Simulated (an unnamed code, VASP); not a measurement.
Two plane-wave programs on Si6Mo

INCAR

```
PREC = Accurate
ENCUT = 600
EDIFF = 1E-7
ISMEAR = 0
SIGMA = 0.1
LREAL = False
LASPH = True
NELM = 60
ALGO = Normal
ISIF = 3
LWAVE = False
LCHARG = False
GGA = PE
IBRION = 2
NSW = 90
EDIFFG = -0.04
```

The input KPOINTS:

```
Automatic mesh
0
Gamma
  4 4 4
```

Contents of POSCAR:

```
Si6Mo
1.0
    0.0000000000      3.9226479500      3.9226479500
    3.9226479500      0.0000000000      3.9226479500
    3.9226479500      3.9226479500      0.0000000000
Si Mo
6 1
Direct
    0.7368433200      0.2631566800      0.2631566800
    0.2631566800      0.7368433200      0.7368433200
    0.2631566800      0.7368433200      0.2631566800
    0.7368433200      0.2631566800      0.7368433200
    0.2631566800      0.2631566800      0.7368433200
    0.7368433200      0.7368433200      0.2631566800
    0.5000000000      0.5000000000      0.5000000000
```

Input for the unnamed code:

```yaml
crystal:
  lattice:
    - [0.0, 3.92264795, 3.92264795]
    - [3.92264795, 0.0, 3.92264795]
    - [3.92264795, 3.92264795, 0.0]
  atoms:
    - { symbol: Si, position: [0.73684332, 0.26315668, 0.26315668] }
    - { symbol: Si, position: [0.26315668, 0.73684332, 0.73684332] }
    - { symbol: Si, position: [0.26315668, 0.73684332, 0.26315668] }
    - { symbol: Si, position: [0.73684332, 0.26315668, 0.73684332] }
    - { symbol: Si, position: [0.26315668, 0.26315668, 0.73684332] }
    - { symbol: Si, position: [0.73684332, 0.73684332, 0.26315668] }
    - { symbol: Mo, position: [0.5, 0.5, 0.5] }
basis:
  ecutwfc: 420
kpoints:
  mp_grid: { grid: [4, 4, 4] }
hamiltonian:
  xc: pbe
scf:
  occupations: { method: gaussian, width: 0.1 }
  lower_state_search: "off"
output:
  forces: true
  stress: true
  eigenvalues: true
relax:
  adjacent_minimum: "off"
  f_tol: 0.04
  max_steps: 70
  cell: { stress_tol: 0.4 }
```

Alike in both runs: task relaxation of cell and atoms; functional PBE; k mesh 4 × 4 × 4; occupations gaussian, width 0.1 eV; no spin polarisation.

|  | VASP | unnamed code |
| --- | --- | --- |
| version | VASP 6.6.1 | unnamed code |
| potentials or method | VASP PAW PBE potentials, release 64 (Si, Mo_sv) | scalar-relativistic, plane waves, PAW |
| plane-wave cutoff (eV) | 600 | 420 |
| valence electrons in the cell | 38 | 38 |

The unnamed code gave:

| Quantity | Value |
| --- | --- |
| gap on the k mesh at the Fermi level, each at its own relaxed structure (eV) | none |
| relaxed volume (Å³/atom) | 20.86 |
| relaxed cell length with the largest relative difference (Å) | 5.911 |
| energy change over the relaxation (meV/atom) | -3248 |

Q: Estimate VASP's values.

A: gap on the k mesh at the Fermi level, each at its own relaxed structure (eV): none; relaxed volume (Å³/atom): 20.81; relaxed cell length with the largest relative difference (Å): 5.906; energy change over the relaxation (meV/atom): -3267.

A gap of «none» marks a metal or a gap that the smearing closes.

Caveats: the volume moved by over 15 % (VASP).

Time and hardware:

|  | unnamed code | VASP |
| --- | --- | --- |
| wall time | 8 s | not given |
| run on | 1 thread | 1 core |
| processor | AMD EPYC 9R14 (Zen 4) | Intel Xeon 6975P-C (Granite Rapids) |
| launch command | `dft run input.yaml --threads 1 --pin off --max-ram 2048MiB --backend cpu --events-out ev --progress --plain --runs-dir out` | `mpirun -np 1 vasp_std > vasp.out` |

Each run was timed once on a shared host, so it is rough. The unnamed code's time covers its whole relaxation, of 7 steps. The unnamed code was a development build.
